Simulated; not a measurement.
Computed with an electronic-structure code (plane waves, PAW, 420 eV cutoff): PBE, scalar-relativistic, no spin polarisation, Γ-centred 10×10×10 mesh, 0.05 eV Gaussian smearing; PAW files: the program's generated set soft_2.

A compound ScX has these computed properties.

| Property | Result |
| --- | --- |
| Space group | Pm-3m (No. 221) |
| Conventional cell | a = 3.390 Å, b = 3.390 Å, c = 3.390 Å, α = 90.00°, β = 90.00°, γ = 90.00° |
| Volume | 19.48 Å³/atom |
| Band gap | zero (metallic) |
| Density of states at the Fermi level | 0.48 states/(eV·atom) |
| Bader charges | Sc 1.46; X -1.46 e |
| Formation energy from the elements (0 K, uncorrected) | -0.89 eV/atom |
| Bulk modulus (Birch–Murnaghan) | 86 GPa |
| Pressure derivative B0′ | 4.2 |

Sites: Sc on 1a, X on 1b.

Task: Which element is X?
A. As
B. Ga
C. Ge
D. Br

Result: A. X is As, so the compound is ScAs.

The start was a prototype's sites filled with these elements. The Crystallography Open Database lists the compound in space group Fm-3m (rock salt), so this is a trial structure.

Cost: 8 of the runs behind this (PBE single point; inputs of 2 atoms) took 0.93 to 7.1 s of wall time each (median 1 s), on 2 threads of Arm Neoverse V2. The hosts were shared, and the program was a development build.
